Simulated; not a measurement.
**CaF2 (fluorite type): Wannier inputs, tried as typed**

Which of these Wannier inputs for CaF2 (fluorite type) end well? Each is run as it stands.

Program: an electronic-structure code. Level of theory: plane waves, PAW; the settings change from run to run, as each input shows. These are calculated values, not measurements.

## (1) The structure to begin with

Symmetry: Fm-3m, No. 225, cubic system. The conventional cell has a = 5.439 Å, b = 5.439 Å, c = 5.439 Å, α = 90.00°, β = 90.00°, γ = 90.00°. Ca (site symmetry m-3m) is surrounded by 8 F at 2.36 Å. F (site symmetry -43m) is surrounded by 4 Ca at 2.36 Å.

As a file:

```cif
data_structure
_symmetry_space_group_name_H-M 'P 1'
_symmetry_Int_Tables_number 1
_cell_length_a 3.8461
_cell_length_b 3.8461
_cell_length_c 3.8461
_cell_angle_alpha 60.000
_cell_angle_beta 60.000
_cell_angle_gamma 60.000
_cell_volume 40.23
loop_
_atom_site_label
_atom_site_type_symbol
_atom_site_fract_x
_atom_site_fract_y
_atom_site_fract_z
_atom_site_occupancy
Ca1 Ca 0.00000 0.00000 0.00000 1
F1 F 0.25000 0.25000 0.25000 1
F2 F 0.75000 0.75000 0.75000 1
```

Cell and atoms come from an earlier r2SCAN relaxation.

## (2) Try 1

input.yaml

```yaml
crystal:
  lattice:
    - [0.0, 2.7195929737, 2.7195929737]
    - [2.7195929737, 0.0, 2.7195929737]
    - [2.7195929737, 2.7195929737, 0.0]
  atoms:
    - { symbol: Ca, position: [0.0, 0.0, 0.0] }
    - { symbol: F, position: [0.25, 0.25, 0.25] }
    - { symbol: F, position: [0.75, 0.75, 0.75] }
kpoints:
  mp_grid: { grid: [6, 6, 6] }
  band_path:
    path:
      - [[0.0, 0.0, 0.0], [0.5, 3.420745239643e-34, 0.5], [0.625, 0.25, 0.625]]
      - [[0.375, 0.375, 0.75], [0.0, 0.0, 0.0], [0.5, 0.5, 0.5], [0.5, 0.25, 0.75], [0.5, 3.420745239643e-34, 0.5]]
    npoints: 10
hamiltonian:
  xc: pbe
scf:
  occupations: { method: fixed }
  n_extra_bands: 6
output:
  forces: false
  stress: false
  eigenvalues: true
  wannier:
    kmesh: [6, 6, 6]
    projections: []
    minimise: true
    write_hr: true
    conv_tol: 1.0e-08
    max_iter: 1000
```

Launch:

```console
dft run input.yaml --threads 4 --pin off --max-ram 3686MiB --backend cpu --events-out ev --progress --plain --runs-dir out
```

Output:

```text
Error: invalid value for `output.wannier.projections`: must list at least one trial orbital
```

Wall time 0.04 s (4 threads of Arm Neoverse V2, shared host); peak memory 0.069 GiB.

Diagnosis: The program refused the input. No trial orbital is listed. To mend it, list the trial orbitals.

## (3) Try 2

Edit input.yaml of step 2 so:

```diff
@@ -27,3 +27,3 @@
     kmesh: [6, 6, 6]
-    projections: []
+    projections: [{ species: F, l: p, shell: 2 }]
     minimise: true
@@ -32 +32,2 @@
     max_iter: 1000
+    disentanglement: { window: [-4.55, 14.82], frozen_window: [-8.55, 18.82] }
```

Launch:

```console
dft run input.yaml --threads 4 --pin off --max-ram 3686MiB --backend cpu --events-out ev --progress --plain --runs-dir out
```

Output:

```text
Error: invalid value for `output.wannier.disentanglement.frozen_window`: [-8.55, 18.82] eV must nest inside the outer window [-4.55, 14.82] eV
```

It took 0.04 s on 4 threads of Arm Neoverse V2, shared host; peak memory 0.068 GiB.

What is wrong: The program refused the input. The frozen window reaches beyond the outer window. To mend it, keep the frozen window inside the outer one.

## (4) How the runs ended

```tsv
try	settings	ended	fault	time
1	PBE, 0 functions, 6×6×6	refused	no trial orbital is listed	0.04 s
2	PBE, 6 functions, 6×6×6, window -4.55 to 14.82 eV, frozen -8.55 to 18.82 eV	refused	the frozen window reaches beyond the outer window	0.04 s
```

**Reading.** 2 refused. No run passed without a fault or warning, so no result is quoted.
